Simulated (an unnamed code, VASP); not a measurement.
## Cross-check of Cu36O (O/Cu(111)) between VASP and the unnamed code

One calculation is typed for both programs; each brings its own data sets. How far apart do they land? Of the first pair: The structure shown is the start of the unnamed-code relaxation below; VASP solves that cell, so the two are compared at the walk's first step.

Main program and level: unnamed code; plane waves, with VASP 6.6.1 beside it; PBE.

## Step 1: The starting structure

The cell holds 37 atoms: 36 Cu and 1 O. Its edges and angles: a = 7.658 Å, b = 7.658 Å, c = 25.662 Å, α = 90.0°, β = 90.0°, γ = 60.0°. Vacuum lies along c.

## Step 2: unnamed code: relaxation, PBE

The unnamed code runs on its PAW soft_1 files.

The two programs are compared at the cell with which this relaxation starts, whose forces are those of its first step.

input.yaml reads:

```yaml
crystal:
  lattice:
    - [7.6579664403, 1.0e-10, 0.0]
    - [3.8289832201, 6.6319934787, 0.0]
    - [0.0, 0.0, 25.6623614222]
  atoms:
    - { symbol: Cu, position: [0.0, 0.0, 0.3507081773] }
    - { symbol: Cu, position: [0.1111111111, 0.1111111111, 0.431925741] }
    - { symbol: Cu, position: [0.2222222222, 0.2222222222, 0.5131433046] }
    - { symbol: Cu, position: [0.0, 0.0, 0.5943608683] }
    - { symbol: Cu, position: [0.0, 0.3333333333, 0.3507081773] }
    - { symbol: Cu, position: [0.1111111111, 0.4444444444, 0.431925741] }
    - { symbol: Cu, position: [0.2222222222, 0.5555555556, 0.5131433046] }
    - { symbol: Cu, position: [0.0, 0.3333333333, 0.5943608683] }
    - { symbol: Cu, position: [0.0, 0.6666666667, 0.3507081773] }
    - { symbol: Cu, position: [0.1111111111, 0.7777777778, 0.431925741] }
    - { symbol: Cu, position: [0.2222222222, 0.8888888889, 0.5131433046] }
    - { symbol: Cu, position: [0.0, 0.6666666667, 0.5943608683] }
    - { symbol: Cu, position: [0.3333333333, 0.0, 0.3507081773] }
    - { symbol: Cu, position: [0.4444444444, 0.1111111111, 0.431925741] }
    - { symbol: Cu, position: [0.5555555556, 0.2222222222, 0.5131433046] }
    - { symbol: Cu, position: [0.3333333333, 0.0, 0.5943608683] }
    - { symbol: Cu, position: [0.3333333333, 0.3333333333, 0.3507081773] }
    - { symbol: Cu, position: [0.4444444444, 0.4444444444, 0.431925741] }
    - { symbol: Cu, position: [0.5555555556, 0.5555555556, 0.5131433046] }
    - { symbol: Cu, position: [0.3333333333, 0.3333333333, 0.5943608683] }
    - { symbol: Cu, position: [0.3333333333, 0.6666666667, 0.3507081773] }
    - { symbol: Cu, position: [0.4444444444, 0.7777777778, 0.431925741] }
    - { symbol: Cu, position: [0.5555555556, 0.8888888889, 0.5131433046] }
    - { symbol: Cu, position: [0.3333333333, 0.6666666667, 0.5943608683] }
    - { symbol: Cu, position: [0.6666666667, 0.0, 0.3507081773] }
    - { symbol: Cu, position: [0.7777777778, 0.1111111111, 0.431925741] }
    - { symbol: Cu, position: [0.8888888889, 0.2222222222, 0.5131433046] }
    - { symbol: Cu, position: [0.6666666667, 0.0, 0.5943608683] }
    - { symbol: Cu, position: [0.6666666667, 0.3333333333, 0.3507081773] }
    - { symbol: Cu, position: [0.7777777778, 0.4444444444, 0.431925741] }
    - { symbol: Cu, position: [0.8888888889, 0.5555555556, 0.5131433046] }
    - { symbol: Cu, position: [0.6666666667, 0.3333333333, 0.5943608683] }
    - { symbol: Cu, position: [0.6666666667, 0.6666666667, 0.3507081773] }
    - { symbol: Cu, position: [0.7777777778, 0.7777777778, 0.431925741] }
    - { symbol: Cu, position: [0.8888888889, 0.8888888889, 0.5131433046] }
    - { symbol: Cu, position: [0.6666666667, 0.6666666667, 0.5943608683] }
    - { symbol: O, position: [0.1111111111, 0.1111111111, 0.6492918227] }
kpoints:
  mp_grid: { grid: [4, 4, 1] }
hamiltonian:
  xc: pbe
  pseudopotentials: { kind: paw, paw: { folder: soft_1 } }
scf:
  occupations: { method: fermi_dirac, width: 0.1 }
  convergence: { dr2_threshold: 1.0e-08 }
efield:
  axis: 3
  dipole_correction: true
  ramp_position: 0.97
  ramp_width: 0.06
relax:
  f_tol: 0.02
  max_steps: 60
  constraints:
    - { sites: [0, 1, 4, 5, 8, 9, 12, 13, 16, 17, 20, 21, 24, 25, 28, 29, 32, 33] }
output:
  write_potential: true
  write_density: true
  volumetric_format: npy
```

Launch:

```bash
$ dft run input.yaml --threads 4 --pin off --max-ram 16384MiB --backend cpu --events-out ev --progress --plain --runs-dir out
```

Numbers of over 12 decimals in the logs are rounded to 6 here.

What it wrote:

```text
Engine: dft, aarch64-unknown-linux-gnu
Pseudopotentials: kind: paw
Pseudopotential: Cu, paw, valence charge 19, recommended cutoff 420 eV (normal), soft_1/Cu.paw
Pseudopotential: O, paw, valence charge 6, recommended cutoff 420 eV (normal), soft_1/O.paw
Functional definition: PBE
  parameter kappa = 0.804
  parameter beta = 0.066725
  exchange = pbe_x(kappa = kappa, mu = beta*pi^2/3)
  correlation = pbe_c(beta = beta)
Crystal: 37 atoms, lattice volume = 1303.329 Å³
Basis set: ecut = 420 eV, 25459 PW (Γ), exchange–correlation on 108×108×360 points (8 copies of the dense FFT grid, shifted against one another)
Bands: 414, of which v1, the nominal top of the filled ones, is band 345 counted from 1 (344 counted from 0)
Symmetry: 6 space group operations
Space group: P3m1 (ITA 156), of the structure as read, at distance tolerance 1.1e-4 Å
k-points: 4 of 16 (time reversal used)
Non-local potential: Cu, projectors of the file, l = 0: 3, l = 1: 2, l = 2: 3, l = 3: 1
Non-local potential: O, projectors of the file, l = 0: 2, l = 1: 2, l = 2: 1
PAW form: soft (Blöchl's): semilocal exchange-correlation on the pseudo side does not see the compensation charge
PAW one-centre angular grid: Cu, 590 points (default); XC on 64 Gauss nodes
PAW one-centre angular grid: O, 110 points (default); XC on 64 Gauss nodes
Initial density: superposition of atomic densities (neutral atoms: chi_scale 0, normalization atom)
Initial wavefunctions: pseudopotential atomic-orbital guess
Functional: x = pbe(κ = 0.804, μ = 0.219515), c = pbe(β = 0.066725)
SCF iter   1: F=—  HF=-239097.770239 eV  |F-HF|=—  |Δ(HF+E_count)|=         —  Δρ=1.51e-1  dr2=1.91e2  ethr=3.10e-3  p=-0.000 e·Å  D=-6.63e-6 V/Å  ΔV_dip=0.00 eV  dr2_dipole=1.17e0  V_vac-E_F(+/−)=4.39/4.39 eV  ⟨swp⟩=7.2  Hψ=6882  notcnv=0  defer=153
efield: sawtooth ramp at fractional position 0.9700 (set: `efield.ramp_position`, or a place that a band, a saddle search or an elastic batch's reference lends), width 0.0600; the density the first Hamiltonian is built on has a dipole p = -0.000 e·Å; the dipole correction subtracts the counter field D = -6.63e-6 V/Å, which shifts the + side's vacuum level by +0.00 eV against the − side's; the planar-averaged density in the ramp window peaks in size at 6.8e-5 e/Å³
preconditioner: auto → LDOS  [metal: Δε(μ)=0.051 eV  Ē_g=7.562 eV  σ=0.100 eV  W_gap=0.13  n_scr=302 (ndim 8)  ℏωp=20.6 eV  f_vac=0.628  D(μ)=16.38/eV (n_scr^D=66)  β→1.0]
SCF iter   2: F=—  HF=-239265.072264 eV  |F-HF|=—  |Δ(HF+E_count)|=    1.67e2  Δρ=2.90e-1  dr2=5.91e2  ethr=3.10e-3  p=-0.158 e·Å  D=-2.19e-2 V/Å  ΔV_dip=0.56 eV  dr2_dipole=5.39e-2  V_vac-E_F(+/−)=3.58/3.02 eV  ⟨swp⟩=4.0  Hψ=5338  notcnv=0  defer=187  recentre
SCF iter   3: F=—  HF=-239068.225420 eV  |F-HF|=—  |Δ(HF+E_count)|=    1.97e2  Δρ=4.83e-2  dr2=2.49e1  ethr=3.10e-3  p=-0.075 e·Å  D=-1.04e-2 V/Å  ΔV_dip=0.27 eV  dr2_dipole=5.74e-1  V_vac-E_F(+/−)=5.04/4.78 eV  ⟨swp⟩=4.0  Hψ=4296  notcnv=0  defer=194
SCF iter   4: F=—  HF=-239064.916834 eV  |F-HF|=—  |Δ(HF+E_count)|=    3.31e0  Δρ=1.83e-2  dr2=2.47e0  ethr=3.10e-3  p=-0.165 e·Å  D=-2.30e-2 V/Å  ΔV_dip=0.59 eV  dr2_dipole=1.88e-4  V_vac-E_F(+/−)=5.27/4.68 eV  ⟨swp⟩=2.2  Hψ=2752  notcnv=0  defer=183
SCF iter   5: F=—  HF=-239064.519835 eV  |F-HF|=—  |Δ(HF+E_count)|=   3.97e-1  Δρ=6.30e-3  dr2=4.78e-1  ethr=3.58e-4  p=-0.159 e·Å  D=-2.21e-2 V/Å  ΔV_dip=0.57 eV  dr2_dipole=1.99e-2  V_vac-E_F(+/−)=5.39/4.83 eV  ⟨swp⟩=2.0  Hψ=2764  notcnv=0  defer=189
SCF iter   6: F=—  HF=-239064.492027 eV  |F-HF|=—  |Δ(HF+E_count)|=   2.78e-2  Δρ=1.58e-3  dr2=4.70e-2  ethr=6.93e-5  p=-0.181 e·Å  D=-2.52e-2 V/Å  ΔV_dip=0.65 eV  dr2_dipole=5.46e-4  V_vac-E_F(+/−)=5.45/4.80 eV  ⟨swp⟩=2.0  Hψ=2290  notcnv=0  defer=189
SCF iter   7: F=—  HF=-239064.498544 eV  |F-HF|=—  |Δ(HF+E_count)|=   6.52e-3  Δρ=1.42e-3  dr2=1.98e-2  ethr=6.81e-6  p=-0.192 e·Å  D=-2.66e-2 V/Å  ΔV_dip=0.68 eV  dr2_dipole=4.96e-4  V_vac-E_F(+/−)=5.49/4.81 eV  ⟨swp⟩=2.0  Hψ=2305  notcnv=0  defer=189
SCF iter   8: F=—  HF=-239064.497271 eV  |F-HF|=—  |Δ(HF+E_count)|=   1.27e-3  Δρ=4.43e-4  dr2=3.36e-3  ethr=2.87e-6  p=-0.196 e·Å  D=-2.72e-2 V/Å  ΔV_dip=0.70 eV  dr2_dipole=2.98e-4  V_vac-E_F(+/−)=5.51/4.81 eV  ⟨swp⟩=2.0  Hψ=2239  notcnv=0  defer=189
SCF iter   9: F=—  HF=-239064.497910 eV  |F-HF|=—  |Δ(HF+E_count)|=   6.39e-4  Δρ=3.52e-4  dr2=9.84e-4  ethr=4.87e-7  p=-0.196 e·Å  D=-2.72e-2 V/Å  ΔV_dip=0.70 eV  dr2_dipole=3.37e-7  V_vac-E_F(+/−)=5.51/4.81 eV  ⟨swp⟩=2.0  Hψ=2264  notcnv=0  defer=189
SCF iter  10: F=—  HF=-239064.497877 eV  |F-HF|=—  |Δ(HF+E_count)|=   3.31e-5  Δρ=1.07e-4  dr2=1.19e-4  ethr=1.43e-7  p=-0.196 e·Å  D=-2.73e-2 V/Å  ΔV_dip=0.70 eV  dr2_dipole=8.23e-6  V_vac-E_F(+/−)=5.51/4.81 eV  ⟨swp⟩=2.0  Hψ=2239  notcnv=0  defer=189
[...]
k-point 3: bands = [... 341 lower, 1.8935, 1.9121, 2.0043, 2.0483, 2.4735, 2.5297, 2.5563, 2.6124, ... 65 higher]
--- Relaxed structure (5 steps of the walk, 5 accepted, 0 SCFs on fresh bases) ---
  F+E_penalty+E_count = -239064.87745636 eV   max|allowed force component| = 3.015e-3 eV/Å
  atoms:
    - { symbol: Cu, position: [1.1111113280699718e-11, 1.111111328069972e-11, 0.3507081773] }
    - { symbol: Cu, position: [0.111111, 0.111111, 0.431925741] }
    - { symbol: Cu, position: [0.221558, 0.221558, 0.513534] }
    - { symbol: Cu, position: [-0.0052378, -0.0052378, 0.597622] }
    - { symbol: Cu, position: [1.1111167541599798e-11, 0.333333, 0.3507081773] }
    - { symbol: Cu, position: [0.111111, 0.444444, 0.431925741] }
    - { symbol: Cu, position: [0.221286, 0.556024, 0.512466] }
    - { symbol: Cu, position: [-0.0052378, 0.343809, 0.597622] }
    - { symbol: Cu, position: [-2.2222168549745902e-11, 0.666667, 0.3507081773] }
    - { symbol: Cu, position: [0.111111, 0.777778, 0.431925741] }
    - { symbol: Cu, position: [0.221558, 0.890217, 0.513534] }
    - { symbol: Cu, position: [-0.000771582, 0.667052, 0.592727] }
    - { symbol: Cu, position: [0.333333, 1.1111113280699722e-11, 0.3507081773] }
    - { symbol: Cu, position: [0.444444, 0.111111, 0.431925741] }
    - { symbol: Cu, position: [0.556024, 0.221286, 0.512466] }
    - { symbol: Cu, position: [0.343809, -0.0052378, 0.597622] }
    - { symbol: Cu, position: [0.333333, 0.333333, 0.3507081773] }
    - { symbol: Cu, position: [0.444444, 0.444444, 0.431925741] }
    - { symbol: Cu, position: [0.556024, 0.556024, 0.512466] }
    - { symbol: Cu, position: [0.335573, 0.335573, 0.592868] }
    - { symbol: Cu, position: [0.333333, 0.666667, 0.3507081773] }
    - { symbol: Cu, position: [0.444444, 0.777778, 0.431925741] }
    - { symbol: Cu, position: [0.552296, 0.890519, 0.513298] }
    - { symbol: Cu, position: [0.335573, 0.662188, 0.592868] }
[...]
- { symbol: Cu, position: [0.666667, 0.333333, 0.3507081773] }
    - { symbol: Cu, position: [0.777778, 0.444444, 0.431925741] }
    - { symbol: Cu, position: [0.890519, 0.552296, 0.513298] }
    - { symbol: Cu, position: [0.662188, 0.335573, 0.592868] }
    - { symbol: Cu, position: [0.666667, 0.666667, 0.3507081773] }
    - { symbol: Cu, position: [0.777778, 0.777778, 0.431925741] }
    - { symbol: Cu, position: [0.890519, 0.890519, 0.513298] }
    - { symbol: Cu, position: [0.667052, 0.667052, 0.592727] }
    - { symbol: O, position: [0.111111, 0.111111, 0.640331] }
```

It took 14 min on 4 threads of Arm Neoverse V1, shared host; peak memory 9.3 GiB.

## Step 3: VASP: single point, PBE, start cell, pair 1

The same cell, functional, mesh and smearing now go to VASP, with its own data sets.

Lines of VASP's logs that name or quote its potential files are left out.

INCAR reads:

```
SYSTEM = Cu36O
PREC = Accurate
ENCUT = 520
EDIFF = 1E-06
NELM = 120
ISMEAR = -1
SIGMA = 0.1
LREAL = Auto
ALGO = Normal
GGA = PE
NBANDS = 236
LASPH = .TRUE.
LORBIT = 11
LWAVE = .FALSE.
LCHARG = .FALSE.
ISIF = 2
LDIPOL = .TRUE.
IDIPOL = 3
DIPOL = 0.5 0.5 0.477
LVHAR = .TRUE.
GGA_COMPAT = .FALSE.
NELMDL = -8
KPAR = 4
```

POSCAR reads:

```
Cu36O
1.0
    7.6579664403      0.0000000001      0.0000000000
    3.8289832201      6.6319934787      0.0000000000
    0.0000000000      0.0000000000     25.6623614222
Cu O
36 1
Direct
    0.0000000691      0.9999999980      0.3507081773
    0.1111111574      0.1111110863      0.4319257226
    0.2222222673      0.2222221962      0.5131433068
    0.0000000691      0.9999999980      0.5943608520
    0.0000000691      0.3333332628      0.3507081773
    0.1111111321      0.4444444448      0.4319257226
    0.2222222204      0.5555555548      0.5131433068
    0.0000000691      0.3333332628      0.5943608520
    0.0000000438      0.6666666431      0.3507081773
    0.1111111321      0.7777777531      0.4319257226
    0.2222222673      0.8888888665      0.5131433068
    0.0000000438      0.6666666431      0.5943608520
    0.3333333339      0.9999999980      0.3507081773
    0.4444445159      0.1111110610      0.4319257226
    0.5555556259      0.2222221493      0.5131433068
    0.3333333339      0.9999999980      0.5943608520
    0.3333333556      0.3333332845      0.3507081773
    0.4444444907      0.4444444196      0.4319257226
    0.5555556259      0.5555555548      0.5131433068
    0.3333333556      0.3333332845      0.5943608520
    0.3333333556      0.6666666900      0.3507081773
    0.4444445159      0.7777777531      0.4319257226
    0.5555556040      0.8888888630      0.5131433068
    0.3333333556      0.6666666900      0.5943608520
    0.6666667142      0.9999999727      0.3507081773
    0.7777778242      0.1111110610      0.4319257226
    0.8888889376      0.2222221962      0.5131433068
    0.6666667142      0.9999999727      0.5943608520
    0.6666667611      0.3333332845      0.3507081773
    0.7777778242      0.4444444448      0.4319257226
    0.8888889341      0.5555555329      0.5131433068
    0.6666667611      0.3333332845      0.5943608520
    0.6666667142      0.6666666431      0.3507081773
    0.7777778241      0.7777777530      0.4319257226
    0.8888889341      0.8888888630      0.5131433068
    0.6666667142      0.6666666431      0.5943608520
    0.1111111574      0.1111110863      0.6492918062
```

KPOINTS reads:

```
Automatic mesh
0
Gamma
4 4 1
0 0 0
```

The projector-augmented-wave data sets are Cu and O (PBE family, release 64).

Launch:

```bash
$ mpirun -np 4 vasp_std
```

What it wrote:

```text
[banner, memory and clock lines left out]
running    4 mpi-ranks, on    1 nodes
[...]
LDA part: xc-table for (Slater+PW92), standard interpolation
 POSCAR, INCAR and KPOINTS ok, starting setup
[...]
entering main loop
       N       E                     dE             d eps       ncg     rms          rms(c)
DAV:   1     0.387194444935E+04    0.38719E+04   -0.16952E+05  1888   0.206E+03
DAV:   2     0.425408425125E+03   -0.34465E+04   -0.33415E+04  1888   0.465E+02
DAV:   3    -0.103383520171E+03   -0.52879E+03   -0.49446E+03  1948   0.229E+02
DAV:   4    -0.160506396275E+03   -0.57123E+02   -0.51585E+02  2944   0.800E+01
[...]
DAV:  37    -0.132332204361E+03   -0.54587E-05   -0.35504E-07  1140   0.526E-03    0.178E-03
DAV:  38    -0.132332207098E+03   -0.27376E-05   -0.81125E-07  1144   0.821E-03    0.788E-04
DAV:  39    -0.132332207647E+03   -0.54840E-06   -0.16428E-07  1096   0.182E-03
   1 F= -.13233221E+03 E0= -.13210719E+03  d E =-.450037E+00
```

Hardware: 4 MPI ranks of Intel Xeon Platinum 8488C (Sapphire Rapids), shared host.

From OUTCAR (step 3):

```text
  Total       -2.8892611     -2.8892611     -2.7213157     -0.0000000      0.0000000      0.0000000
  in kB       -3.5517567     -3.5517567     -3.3453021     -0.0000000      0.0000000      0.0000000
  external PRESSURE =      -3.4829385 kB  Pullay stress =       0.0000000 kB

 POSITION                                       TOTAL-FORCE (eV/Angst)
 -----------------------------------------------------------------------------------
      3.82898      6.63199      9.00000         0.015480      0.008937     -0.018054
      1.27633      0.73689     11.08423         0.000000      0.000000     -0.018301
      2.55266      1.47378     13.16847        -0.003147     -0.001817     -0.077045
      3.82898      6.63199     15.25270         0.080479      0.046465      0.853616
      1.27633      2.21066      9.00000         0.000000     -0.017875     -0.018054
      2.55266      2.94755     11.08423         0.028083      0.017819     -0.008792
      3.82898      3.68444     13.16847        -0.038044      0.021964      0.052908
      1.27633      2.21066     15.25270         0.000000     -0.092930      0.853616
      2.55266      4.42133      9.00000        -0.004940      0.002852     -0.015569
      3.82898      5.15822     11.08423        -0.001390     -0.033230     -0.008792
      5.10531      5.89511     13.16847        -0.000000      0.003634     -0.077045
      2.55266      4.42133     15.25270        -0.023635      0.013646     -0.115128
      6.38164      6.63199      9.00000        -0.015480      0.008937     -0.018054
      3.82898      0.73689     11.08423         0.029473      0.015411     -0.008792
[...]
-----------------------------------------------------------------------------------
    total drift:                               -0.000061      0.000966      0.009673

  FREE ENERGIE OF THE ION-ELECTRON SYSTEM (eV)
  ---------------------------------------------------
  free  energy   TOTEN  =      -132.3322076468 eV

  energy  without entropy=     -131.8821705902  energy(sigma->0) =     -132.10718912

[... 3 further parts left out ...]
[key lines of the parts left out:]
E-fermi :  -0.8992
```

This run has no spin polarisation, so a moment on Cu, if there is one, isn't seen.

## Step 4: Side by side

Known differences besides the potentials themselves: the data sets hold 690 valence electrons in the unnamed code (on its PAW soft_1 files) and 402 in VASP; the cutoff is 420 eV in the unnamed code and 520 eV in VASP (PREC = Accurate, projectors in real space). Total energies have different zeros and are not compared.

Forces on 7 of the 37 atoms, those with the largest forces and the largest differences (eV/Å; atoms numbered as in POSCAR):

| atom | unnamed code x, y, z | VASP x, y, z |
| --- | --- | --- |
| Cu4 | 0.098, 0.056, 0.862 | 0.080, 0.046, 0.854 |
| Cu8 | 0.000, -0.113, 0.862 | 0.000, -0.093, 0.854 |
| Cu16 | -0.098, 0.056, 0.862 | -0.080, 0.046, 0.854 |
| Cu20 | 0.190, 0.110, -0.081 | 0.185, 0.107, -0.058 |
| Cu24 | 0.000, -0.219, -0.081 | 0.000, -0.214, -0.058 |
| Cu32 | -0.190, 0.110, -0.081 | -0.185, 0.107, -0.058 |
| O37 | 0.000, 0.000, -2.191 | 0.000, 0.000, -2.103 |

The forces differ by 12 meV/Å r.m.s., which is 4.8 % of the r.m.s. force of 0.250 eV/Å (both taken over all components). Where the cell holds vacuum, a pressure given here is an average over it and none of the material.

## Step 5: unnamed code: relaxation, PBE

This run makes the geometry at which the two programs are then compared.

The structure compared here is the end of the unnamed-code relaxation.

This is the run of step 2 again, met here at its other cell.

(Part 1 of 2 ends here.)

[Lines on the potential files, build, host, timing and source positions are cut from VASP's logs without a mark.]

[Logs are printed without paths, hosts, clocks, repeated set-up lines and the standing remarks that a program may print on its own settings, such as how far it seeks lower states.]

[Hosts, paths, dates, database ids (printed as entryN), source tags and the programs' standing remarks are cut or masked in the printed files.]

[VASP runs that did not converge can be left out without a line of their own.]
